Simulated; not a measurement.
Method: DFT PBE, scalar-relativistic, plane waves, PAW. Cutoff 420 eV, Γ-centred meshes of about 0.25 Å⁻¹ or finer for metals and 0.3 Å⁻¹ for insulators (2π included), Gaussian smearing. No spin polarisation.

Relaxed forms of Ta2SN4:

Cell 1.

Space group P2/m (No. 10). a = 5.497 Å, b = 3.090 Å, c = 6.256 Å, α = 90.00°, β = 105.08°, γ = 90.00°
```
atom  site  symmetry       x       y       z
  Ta    1g       2/m  0.5000  0.0000  0.5000
  Ta    1f       2/m  0.0000  0.5000  0.5000
   S    1a       2/m  0.0000  0.0000  0.0000
   N    2n         m  0.6284  0.5000  0.3400
   N    2m         m  0.8951  0.0000  0.6938
```

Cell 2.

Space group P1 (No. 1). a = 4.825 Å, b = 4.829 Å, c = 5.748 Å, α = 100.87°, β = 100.57°, γ = 96.12°
```json
{"atom": "Ta", "site": "1a", "symmetry": "1", "x": "0.2575", "y": "0.7762", "z": "0.5272"}
{"atom": "Ta", "site": "1a", "symmetry": "1", "x": "0.7719", "y": "0.2914", "z": "0.5255"}
{"atom": "S", "site": "1a", "symmetry": "1", "x": "0.9135", "y": "0.8017", "z": "0.8585"}
{"atom": "N", "site": "1a", "symmetry": "1", "x": "0.9859", "y": "0.4673", "z": "0.3313"}
{"atom": "N", "site": "1a", "symmetry": "1", "x": "0.0233", "y": "0.0438", "z": "0.6986"}
{"atom": "N", "site": "1a", "symmetry": "1", "x": "0.4561", "y": "0.0092", "z": "0.3598"}
{"atom": "N", "site": "1a", "symmetry": "1", "x": "0.5918", "y": "0.6103", "z": "0.6991"}
```

**Question.** Order them by Kohn–Sham gap, widest first, and say which is lowest in energy.

**Answer.** Gaps on the mesh: 1.85 eV for cell 2, none for cell 1. Lowest in energy is cell 2; cell 1 lies 106 meV/atom higher. The lowest form also has the widest gap. Counting N atoms around S and Ta (those within 1.25 times the shortest such distance or 1.15 times the sum of covalent radii): cell 1 (P2/m, 14.7 Å³/atom) has Ta 6, S 2; cell 2 (P1, 18.3 Å³/atom) has Ta 4, S 2.

Gaps are read on each cell's k mesh and can be smaller between its points; Kohn–Sham gaps at this level usually fall short of measured ones, and a small gap can close altogether. Weakly bound directions are ill-defined at this level, which has no dispersion term (P1), and this can change margins and order among such cells. These runs have no spin–orbit coupling, which can matter for Ta. Trial moments fell under 0.15 μB along the way in P2/m; another start might hold them. With atoms moved at random, cell 2 came back. Cell 1 had no clear such test and can be a saddle point. Some structure types and database cells were kept out of the candidates from the start, so a known form may be missing.

Wall time of the runs, where recorded: PBE single point (2 runs, 7 atoms), 87 to 89 s each on one thread; PBE cell relaxation (2 runs, 7 atoms), 8.5 to 12 min each on one thread; PBE phonon run, 15 min on 3 threads. They ran on Intel Xeon at 2.5 GHz (Skylake/Cascade Lake). Launch command of the longest: `dft run input.yaml --threads 3 --pin off --max-ram 7680MiB --backend cpu --events-out ev --progress --plain --runs-dir out`. The times give a sense of scale, and aren't a controlled comparison. The hosts were shared, so the times are rough. The program was a development build.
